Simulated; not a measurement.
input.yaml

```yaml
crystal:
  lattice:
    - [4.7686371176, 0.0, 0.0]
    - [0.0, 4.7686371176, 0.0]
    - [0.0, 0.0, 4.7686371176]
  atoms:
    - { symbol: Ru, position: [0.0, 0.0, 0.0] }
    - { symbol: Ru, position: [0.5, 0.5, 0.5] }
    - { symbol: Ru, position: [0.25, 0.0, 0.5] }
    - { symbol: Ru, position: [0.75, 0.0, 0.5] }
    - { symbol: Ru, position: [0.5, 0.25, 0.0] }
    - { symbol: Ru, position: [0.5, 0.75, 0.0] }
    - { symbol: Ru, position: [0.0, 0.5, 0.25] }
    - { symbol: Ru, position: [0.0, 0.5, 0.75] }
hamiltonian:
  xc: pbe
  pseudopotentials:
    kind: paw
    paw:
      Ru: "pseudopotentials/Ru.paw"
basis:
  ecutwfc: 420
  fft_grid_basis: typed
kpoints:
  mp_grid: { grid: [6, 6, 6], shift: [0, 0, 0] }
magnetization:
  spin_polarized: false
scf:
  occupations: { method: fermi_dirac, width: 0.1 }
relax:
  max_steps: 60
  f_tol: 0.01
  cell: {}
```

Terminal output

```
Engine: dft, x86_64-unknown-linux-gnu
Pseudopotentials: kind: paw
Pseudopotential: Ru, paw, valence charge 16, recommended cutoff 420 eV (normal) 
Functional definition: PBE
  parameter kappa = 0.804
  parameter beta = 0.06672455060314922
  exchange = pbe_x(kappa = kappa, mu = beta*pi^2/3)
  correlation = pbe_c(beta = beta)
Crystal: 8 atoms, lattice volume = 108.438 Å³
Basis set: ecut = 420 eV, 2103 PW (Γ), exchange–correlation on 64×64×64 points (8 copies of the dense FFT grid, shifted against one another)
Bands: 77, of which v1, the nominal top of the filled ones, is band 64 counted from 1 (63 counted from 0)
Symmetry: 48 space group operations
Space group: Pm-3n (ITA 223), of the structure as read, at distance tolerance 4.8e-5 Å
k-points: 20 of 216
Non-local potential: Ru, projectors of the file, l = 0: 3, l = 1: 2, l = 2: 2, l = 3: 1
PAW form: soft (Blöchl's): semilocal exchange-correlation on the pseudo side does not see the compensation charge
PAW one-centre angular grid: Ru, 590 points (default); XC on 64 Gauss nodes
Initial density: superposition of atomic densities (neutral atoms: chi_scale 0, normalization atom), corrected by the library's trained network
Initial wavefunctions: pseudopotential atomic-orbital guess
Functional: x = pbe(κ = 0.804, μ = 0.2195149727645171), c = pbe(β = 0.06672455060314922)
SCF iter   1: F=—  HF=-47026.256678 eV  |F-HF|=—  |Δ(HF+E_count)|=         —  Δρ=9.35e-3  dr2=1.01e-1  ethr=1.77e-3  ⟨swp⟩=5.2  Hψ=4769  notcnv=0
SCF iter   2: F=—  HF=-47026.253737 eV  |F-HF|=—  |Δ(HF+E_count)|=   2.94e-3  Δρ=4.06e-3  dr2=2.11e-2  ethr=7.92e-5  ⟨swp⟩=1.1  Hψ=1781  notcnv=0
SCF iter   3: F=—  HF=-47026.253094 eV  |F-HF|=—  |Δ(HF+E_count)|=   6.44e-4  Δρ=6.65e-4  dr2=3.94e-4  ethr=1.65e-5  ⟨swp⟩=1.1  Hψ=1542  notcnv=0
SCF iter   4: F=—  HF=-47026.253079 eV  |F-HF|=—  |Δ(HF+E_count)|=   1.52e-5  Δρ=1.21e-4  dr2=1.29e-5  ethr=3.08e-7  ⟨swp⟩=2.1  Hψ=2601  notcnv=0
SCF iter   5: F=—  HF=-47026.252834 eV  |F-HF|=—  |Δ(HF+E_count)|=   2.45e-4  Δρ=4.58e-5  dr2=1.60e-6  ethr=1.01e-8  ⟨swp⟩=2.0  Hψ=2141  notcnv=0
SCF iter   6: F=-47026.252834 eV  HF=-47026.252834 eV  |F-HF|=7.54e-9  |Δ(HF+E_count)|=   2.15e-8  Δρ=9.19e-6  dr2=5.20e-8  ethr=7.81e-11  ⟨swp⟩=3.0  Hψ=6438  notcnv=0
SCF 1 converged in 6 iterations: F = -47026.252834 eV  dr2 = 5.20e-8
relax step   1: F+E_penalty+E_count = -47026.25283399 eV  Δ(F+E_penalty+E_count) = +0.000e0 eV  max|allowed force component| = 2.158e-17 eV/Å  Δτ_max = 0.0000 Å  P = +15.435 GPa  Ω = 108.438 Å³  (6 SCF iters, dr2 threshold 1.00e-7 eV, accepted)
Crystal: 8 atoms, lattice volume = 119.238 Å³
...
SCF iter   8: F=-47026.499734 eV  HF=-47026.499734 eV  |F-HF|=0.00e0  |Δ(HF+E_count)|=  7.28e-12  Δρ=1.51e-9  dr2=1.52e-15  ethr=1.00e-12  ⟨swp⟩=1.0  Hψ=1540  notcnv=0
SCF iter   9: F=-47026.499734 eV  HF=-47026.499734 eV  |F-HF|=0.00e0  |Δ(HF+E_count)|=    0.00e0  Δρ=3.39e-10  dr2=6.69e-17  ethr=1.00e-12  ⟨swp⟩=1.1  Hψ=3164  notcnv=0
SCF 5 converged in 9 iterations: F = -47026.499734 eV  dr2 = 6.69e-17
relax step   5: F+E_penalty+E_count = -47026.49973432 eV  Δ(F+E_penalty+E_count) = -2.273e-3 eV  max|allowed force component| = 3.787e-17 eV/Å  Δτ_max = 0.0000 Å  P = -0.019 GPa  Ω = 113.818 Å³  stress off target by 1.93e-2 GPa  SCF on the basis re-selected at this cell (its energy is not comparable with the rows above)  (9 SCF iters)
basis re-selected at this cell: Δ(F+E_penalty+E_count) = -2.273e-3 eV, ΔP = -0.024 GPa vs the last step (what re-selecting the basis moved, of the pressure what is left beyond the Pulay correction that the steps carried, after the strain that the cell walked since its last selection, with what the two solves' SCF thresholds leave and, on support functions, any second-order correction that the steps lacked; it is no measure of the basis error at this ecutwfc). The dense FFT grid was sized anew with the basis: this SCF ran on 36×36×36 points, the steps before it on 32×32×32, so part of this shift can come from that change (see relax.cell in the input reference). This SCF's stress stands 1.93e-2 GPa from its target on what of the cell is left free (relax.cell.stress_tol is 5.00e-2 GPa) and its largest allowed force component is 3.79e-17 eV/Å (relax.f_tol is 1.00e-2 eV/Å): within both
SCF converged after 9 iterations
Free energy (F): -47026.499734 eV
Harris-Foulkes:  -47026.499734 eV  (|F-HF|=0.00e0)
Internal energy: -47026.128470 eV  (E = F + TS)
E sigma→0 (E₀):  -47026.314102 eV
Entropy (-TS):   -0.371264 eV (-46.408 meV/atom)
Fermi energy:    22.363125 eV
--- Per-component energies (eV) ---
  E_band       = -569.083870
  E_kinetic    = 4109.551163
  E_local      = -10538.570916  (includes V_loc(G=0)·N_el)
  E_nonlocal   = 2750.172853
  E_hartree    = 3397.310244
  E_xc         = -1520.842752
  E_vxc        = -1908.959526  (∫ρ·V_xc dr)
  E_paw        = -27687.718593  (= ΣΔE_a)
  E_vpaw       = -1775.896478  (= ΣTr[D̂ρ^β])
  E_aug_tail   = -0.001454  (compensation charges beyond the density's cutoff)
  E_ewald      = -17536.029014
  E_smearing   = -0.371264  (= −TS)
  E_closure    = 0.000000  (closes the sum)
  Σ components = -47026.499734   (vs F -47026.499734, Δ=0.00e0)
--- Forces (eV/Å), atoms counted from 1 ---
  atom   1  Ru     0.00000000    -0.00000000     0.00000000
  atom   2  Ru     0.00000000     0.00000000    -0.00000000
  atom   3  Ru     0.00000000     0.00000000    -0.00000000
  atom   4  Ru    -0.00000000     0.00000000    -0.00000000
  atom   5  Ru    -0.00000000    -0.00000000     0.00000000
  atom   6  Ru     0.00000000     0.00000000    -0.00000000
  atom   7  Ru    -0.00000000    -0.00000000     0.00000000
  atom   8  Ru     0.00000000     0.00000000    -0.00000000
  max |Σ_I F_I| component: 1.16e-17 eV/Å
--- Stress (GPa, compression-positive) ---
       -0.019304      -0.000000      -0.000000
       -0.000000      -0.019304       0.000000
       -0.000000       0.000000      -0.019304
  P = ⅓ Tr σ = -0.0193 GPa (-0.193 kbar)
--- Relaxed structure (4 steps of the walk, 4 accepted, 1 SCFs on fresh bases) ---
  F+E_penalty+E_count = -47026.49973432 eV   max|allowed force component| = 3.787e-17 eV/Å   (the final SCF, on the basis selected at the relaxed cell)
  cell:  # Å, volume = 113.8176 Å³
    - [4.846220789550065, 5.9382839951939775e-34, -5.4568015090971685e-34]
    - [5.9382839951939775e-34, 4.846220789550065, 2.5679065925163143e-34]
    - [-5.4568015090971685e-34, 2.5679065925163143e-34, 4.846220789550065]
  atoms:
    - { symbol: Ru, position: [2.1271764520008217e-35, 6.012100071075251e-35, 2.667516082268026e-35] }
    - { symbol: Ru, position: [0.5, 0.5, 0.5] }
    - { symbol: Ru, position: [0.25, 1.6742640368498435e-34, 0.5] }
    - { symbol: Ru, position: [0.7499999999999999, 2.482012622825928e-34, 0.5] }
    - { symbol: Ru, position: [0.5, 0.25, -2.033833109545903e-35] }
    - { symbol: Ru, position: [0.5, 0.7499999999999999, -3.3800807528393764e-35] }
    - { symbol: Ru, position: [-1.573163994106417e-34, 0.5, 0.25] }
    - { symbol: Ru, position: [-1.7751011406004382e-34, 0.5, 0.7499999999999999] }
```

The PBE relaxation behind this (8 atoms in its input) needed 36 s of wall time on 2 threads (processor not recorded). The program was a development build.
